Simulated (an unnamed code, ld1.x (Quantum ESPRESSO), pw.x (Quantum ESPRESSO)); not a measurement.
# Equation-of-state test of one TM potential (beryllium (Be))

```json
{
 "Element": "beryllium (Be)",
 "Generator": "ld1.x (Quantum ESPRESSO) 7.5",
 "Type": "norm-conserving Troullier–Martins (Kleinman–Bylander form)",
 "Functional": "PBE",
 "Relativity": "scalar-relativistic",
 "Frozen core": "[He]",
 "Valence charge": "2",
 "Reference configuration": "2s2 2p0",
 "Partial waves": "2p (bound, empty): rc 3.90 bohr; 3d channel at 0.2 Ry: rc 3.40 bohr; 2s (bound): rc 1.30 bohr",
 "Local potential": "the s channel",
 "Core correction": "none"
}
```

Atomic tests: cutoffs needed: 25 Ry and 50 Ry (the cutoffs (Ry, on a coarse ladder) from which the occupation-weighted sum of valence levels, in a spherical-Bessel basis at the reference potential, stays within 10 and 1 mRy of its value at 400 Ry); ghost test: no extra level below or beside the all-electron valence levels (p, d, s, f tested) (spherical-Bessel basis up to 400 Ry, 20 bohr box); largest excitation error: -134 meV (all-electron minus pseudo) for 2s0 2p1, out of 5 test configurations.

Crystal test: sc Be in pw.x 7.5, no spin, 15³ k-points, Fermi–Dirac smearing 0.01 Ry, cutoffs 60/240 Ry. The reference is all-electron LAPW (unnamed code) with the same functional, mesh and smearing; V0 and B0 come from Birch–Murnaghan fits to the pressures at five volumes. Errors are pseudo minus all-electron; Δ is the rms difference of the E(V) curves that follow from these fits, minima aligned, over ±6 % about the mean V0. Mesh and smearing are coarse, so the numbers serve the comparison and aren't converged zero-temperature values; the lattice is a test structure that the element need not adopt.

```csv
V (Å³/atom),P all-electron (GPa),P pseudo (GPa)
9.631,5.30,-10.65
9.885,3.01,-11.58
10.138,0.95,-12.40
10.391,-0.91,-13.13
10.645,-2.57,-13.77
```

All-electron: a0 = 2.173 Å (V0 = 10.26 Å³/atom), B0 = 75.0 GPa.

Pseudopotential: mean pressure error (GPa): -13.46. The pressure does not cross zero within the volumes sampled, so no fit is given. The largest radius (3.90 bohr) exceeds half the bond length (2.04 bohr), so the spheres overlap, which is one possible source of error among others. This is a poor potential for the solid.

At the middle volume, how do free energy and pressure move when the wave cutoff is lowered (ecutrho kept at four times it)?

| cutoff (Ry) | shift of F (meV/atom) | shift of P (GPa) |
| --- | --- | --- |
| 27 | +47.4 | -1.29 |
| 36 | +12.5 | -0.85 |
| 48 | +0.5 | +0.03 |

Input at the middle volume:

```
&control
  calculation='scf', prefix='x', pseudo_dir='./', outdir='./tmp', tstress=.true., disk_io='none'
/
&system
  ibrav=0, nat=1, ntyp=1, ecutwfc=60, ecutrho=240, nbnd=8,
  occupations='smearing', smearing='fd', degauss=0.01
/
&electrons
  conv_thr=1e-09, mixing_beta=0.4, electron_maxstep=70
/
ATOMIC_SPECIES
Be 1.0 Be.UPF
CELL_PARAMETERS angstrom
  2.16429985 0.00000000 0.00000000
  0.00000000 2.16429985 0.00000000
  0.00000000 0.00000000 2.16429985
ATOMIC_POSITIONS crystal
Be 0.0000 0.0000 0.0000
K_POINTS automatic
15 15 15 0 0 0
```

```bash
pw.x < Be.scf.in > Be.scf.out
```

Lines of the output:

```
Message from routine setup:
     using ibrav=0 with symmetry is DISCOURAGED, use correct ibrav instead
     lattice parameter (alat)  =       4.0899  a.u.
     unit-cell volume          =      68.4146 (a.u.)^3
     number of electrons       =         2.00
     number of Kohn-Sham states=            8
     kinetic-energy cutoff     =      60.0000  Ry
     charge density cutoff     =     240.0000  Ry
     scf convergence threshold =      1.0E-09
     Exchange-correlation= PBE
     number of k points=   120  Fermi-Dirac smearing, width (Ry)=  0.0100
     iteration #  1     ecut=    60.00 Ry     beta= 0.40
     total energy              =      -2.21537676 Ry
     estimated scf accuracy    <       0.00102533 Ry
     iteration #  2     ecut=    60.00 Ry     beta= 0.40
     total energy              =      -2.21594168 Ry
     estimated scf accuracy    <       0.00037359 Ry
     iteration #  3     ecut=    60.00 Ry     beta= 0.40
     total energy              =      -2.21598665 Ry
     estimated scf accuracy    <       0.00000096 Ry
     iteration #  4     ecut=    60.00 Ry     beta= 0.40
     total energy              =      -2.21598752 Ry
     estimated scf accuracy    <       0.00000017 Ry
     iteration #  5     ecut=    60.00 Ry     beta= 0.40
     the Fermi energy is     5.4690 ev
!    total energy              =      -2.21598755 Ry
     estimated scf accuracy    <          2.4E-10 Ry
     smearing contrib. (-TS)   =      -0.00184126 Ry
     The total energy is F=E-TS. E is the sum of the following terms:
     one-electron contribution =       1.65280665 Ry
     hartree contribution      =       0.00568016 Ry
     xc contribution           =      -1.09772524 Ry
     ewald contribution        =      -2.77490786 Ry
     convergence has been achieved in   5 iterations
          total   stress  (Ry/bohr**3)                   (kbar)     P=     -124.05
     Message from routine punch:
     Nothing written, as per user request (disk_io='none')
```

The run at the middle volume (120 k-points, 5 iterations) took about 3.6 s on one core of a shared host (Neoverse-V2, 96 threads, 742 GiB, load 57).
